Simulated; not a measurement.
**Ge2RuW4: a bulk modulus from differences**

The structure comes from a proposed guess, relaxed at this level; another structure or a mixture of phases may lie lower.

All numbers below come from an electronic-structure code, DFT PBE, scalar-relativistic, plane waves, PAW. The final run on the 7-atom cell used 420 eV, a Γ-centred 12×12×12 mesh, 0.10 eV smearing and no spin polarisation.

```
Ge Ru W
1.0
     2.19717    1.26853    6.43120
    -2.19717    1.26853    6.43120
     0.00000   -2.53707    6.43120
Ge Ru W
2 1 4
Direct
  0.28552 0.28552 0.28552
  0.71448 0.71448 0.71448
  0.00000 0.00000 0.00000
  0.56926 0.56926 0.56926
  0.14305 0.14305 0.14305
  0.85695 0.85695 0.85695
  0.43074 0.43074 0.43074
```

The cell was set to several volumes, with shape and atoms relaxed at each where symmetry leaves them free. Pressure is positive in compression, and energies count from the lowest row. No row has a gap on its mesh.

| row | V (Å³/atom) | P (GPa) | ΔE (meV/atom) |
| --- | --- | --- | --- |
| 1 | 13.521 | 39.73 | 202.0 |
| 2 | 13.981 | 27.01 | 106.6 |
| 3 | 14.442 | ? | ? |
| 4 | 14.903 | 7.48 | 10.5 |
| 5 | 15.364 | -0.01 | 0.0 |
| 6 | 15.825 | -6.24 | 9.3 |
| 7 | 16.286 | -11.40 | 34.9 |
| 8 | 16.901 | -16.82 | 89.6 |

**Question.** Find B = −V·ΔP/ΔV from rows 4 and 6 and from rows 1 and 2, and from the two its slope B′ and its value B0 at zero pressure.

**Answer.** Rows 4 and 6 give −(14.903 + 15.825)/2 × (-6.24 − (7.48))/(15.825 − 14.903) = 228.6 GPa at a mean pressure of 0.62 GPa. Rows 1 and 2 give −(13.521 + 13.981)/2 × (27.01 − (39.73))/(13.981 − 13.521) = 380.2 GPa at a mean pressure of 33.37 GPa. So B′ = (380.2 − 228.6)/(33.37 − (0.62)) = 4.63 and B0 = 228.6 − 4.63 × (0.62) = 225.7 GPa. A third-order Birch–Murnaghan fit to all the energies gives B0 = 226.3 GPa and B′ = 5.0.

**Question.** Estimate the pressure and energy of row 3.

**Answer.** From row 5, V0 = 15.364 × (1 + (-0.01)/225.7) = 15.363 Å³/atom. Murnaghan's form P = (B0/B′)·[(V0/V)^B′ − 1] gives (225.7/4.63) × [(15.363/14.442)^4.63 − 1] = 16.15 GPa; the computed pressure is 16.39 GPa, so the estimate is off by -0.24 GPa. The work of compression from row 4, with the mean of the two pressures, gives ΔE = 10.5 + (16.15 + 7.48)/2 × (14.903 − 14.442)/160.2 × 1000 = 44.5 meV/atom (1 eV/Å³ = 160.2 GPa); the computed value is 44.6 meV/atom.

Spin–orbit coupling, which can matter for W, is left out. All volumes keep the k mesh of the relaxed cell. A later test with randomly moved atoms came back to the same energy, though modes that don't fit the test's cell weren't probed.

Wall times with 7 atoms in the input, where recorded: PBE cell relaxation (2 runs), 31 s to 4.3 min each; PBE fixed-volume relaxation (7 runs), 3.8 to 8.1 min each. They ran on one thread of Intel Xeon at 2.7 GHz. Launch command: `dft run input.yaml --threads 1 --pin off --max-ram 2560MiB --backend cpu --events-out ev --progress --plain --runs-dir out`. The times give a sense of scale, and aren't a controlled comparison. The hosts were shared with other jobs. The program was a development build.
